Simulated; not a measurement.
GeH4: Field gradients at the nuclei

The cell is a refined structure from the COD, ions relaxed with PBE at fixed cell.

```
CELL_PARAMETERS angstrom
4.53932 0.00000 0.00000
0.00000 7.35565 0.00000
0.00000 0.00000 8.15934
ATOMIC_POSITIONS crystal
Ge 0.34997 0.49127 0.35630
Ge 0.84997 0.00873 0.64370
Ge 0.65003 0.99127 0.14370
Ge 0.15003 0.50873 0.85630
H 0.11622 0.63680 0.32188
H 0.61622 0.86320 0.67812
H 0.88378 0.13680 0.17812
H 0.38378 0.36320 0.82188
H 0.19788 0.31336 0.40566
H 0.69788 0.18664 0.59434
H 0.80212 0.81336 0.09434
H 0.30212 0.68664 0.90566
H 0.53506 0.45956 0.20133
H 0.03506 0.04044 0.79867
H 0.46494 0.95956 0.29867
H 0.96494 0.54044 0.70133
H 0.55270 0.55473 0.49559
H 0.05270 0.94527 0.50441
H 0.44730 0.05473 0.00441
H 0.94730 0.44527 0.99559
```

Atoms are numbered from 1 in the order listed; like atoms form one site, named after its first atom.

All values are calculated (DFT, PBE, plane waves and PAW (field gradients read without the response of the frozen cores, which leaves them typically 4 to 6 % off), scalar-relativistic, 420 eV cutoff, Γ-centred 6×4×4 k-points, Fermi–Dirac smearing 0.02 eV), not measured.

V_zz is the principal component of the electric field gradient with the largest magnitude, η = (V_xx − V_yy)/V_zz and C_Q = eQV_zz/h.

73Ge: I = 9/2, Q = -196.0 mb; ²H: I = 1, Q = 2.858 mb. Nuclear quadrupole moments: year-2017 set (Pyykkö).

Question: What field gradients does the calculation give at each kind of site?

Answer: 

```csv
site,atoms (order as listed),first shell,V_zz (10²¹ V/m²),η,C_Q (MHz)
Ge,"1, 2, 3, 4",4 H at 1.53–1.54 Å,0.39,0.70,-1.85
H5,"5, 6, 7, 8, 9, 10, …",1 Ge at 1.53 Å; also 10 H at 2.50–3.25 Å,1.27,0.01,0.088
H13,"13, 14, 15, 16","1 Ge at 1.54 Å; also 10 H at 2.50–3.25 Å, 1 Ge at 3.33 Å",1.25,0.00,0.087
H17,"17, 18, 19, 20",1 Ge at 1.54 Å; also 9 H at 2.50–3.15 Å,1.26,0.01,0.087
```

At H5, H13 and H17 V_zz points along its bond to Ge (within 1°) in each case.

Hardware: 1 thread of Intel Xeon 6975P-C (Granite Rapids) (x86_64; 32 cores open to the job, memory cap 2.5 GiB, no GPU), a shared host with a load of 0.6 a core. Wall time 34 s, CPU time 33 s, peak memory 0.72 GiB.
